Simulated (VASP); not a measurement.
Input of a VASP 6.6.1 run:

The input POSCAR:

```
AgI
1.0
    4.5252710000      0.0805290000      0.0994560000
    0.0805290000      4.4501570000     -0.0054450000
    0.1302920000     -0.0071340000      6.0045130000
Ag I
2 2
Direct
    0.5242590000      0.0681010000      0.2617630000
    0.4767470000      0.4846430000      0.0242840000
    0.9352470000      0.4846580000      0.7236460000
    0.0264000000      0.0077970000      0.0010390000
```

Contents of INCAR.step1:

```
SYSTEM = AgI
ALGO = Normal ; EDIFF = 1E-4
ENCUT = 520 ; GGA = PE
ISMEAR = -1 ; LASPH = .True.
LCHARG = .False. ; LREAL = .False.
LWAVE = .True. ; NBANDS = 26
NELM = 100 ; PREC = Accurate
SIGMA = 0.1
```

File INCAR.step2:

```
SYSTEM = AgI
ALGO = Normal ; EDIFF = 1E-7
ENCUT = 520 ; ISIF = 2
ISMEAR = -1 ; ISTART = 1
LASPH = .True. ; LCHARG = .False.
LMIXTAU = .True. ; LREAL = .False.
LWAVE = .False. ; METAGGA = R2SCAN
NBANDS = 26 ; NELM = 100
PREC = Accurate ; SIGMA = 0.1
```

KPOINTS

```
Automatic mesh
0
Gamma
  4 4 3
  0.5 0 0.5
```

Potentials or basis: VASP PAW PBE potentials, release 64 (Ag, I).

The run is started by

```bash
$ cat potpaw_PBE.64/Ag/POTCAR potpaw_PBE.64/I/POTCAR > POTCAR
$ cp INCAR.step1 INCAR
$ mpirun -np 1 vasp_std > vasp.out
$ cp INCAR.step2 INCAR
$ mpirun -np 1 vasp_std > vasp.out
```

Estimate the pressure.

14.6 GPa.

Predict the band gap on the k mesh.

none (metal or under the smearing width).

What does it give for the largest force?

5.933 eV/Å.

Stress tensor (GPa, compression positive):
```
 3.83 -1.00  1.78
-1.00 24.96 -8.17
 1.78 -8.17 14.94
```

Caveat: the PAW data sets were made with another functional, which shifts forces and pressure a little. Spin-orbit coupling is left out, which matters for the levels of I.

The r2SCAN single point behind this (4 atoms in its input) took 3 min of wall time on one MPI rank of AMD EPYC 9R45 (Zen 5). The host was shared with other jobs.
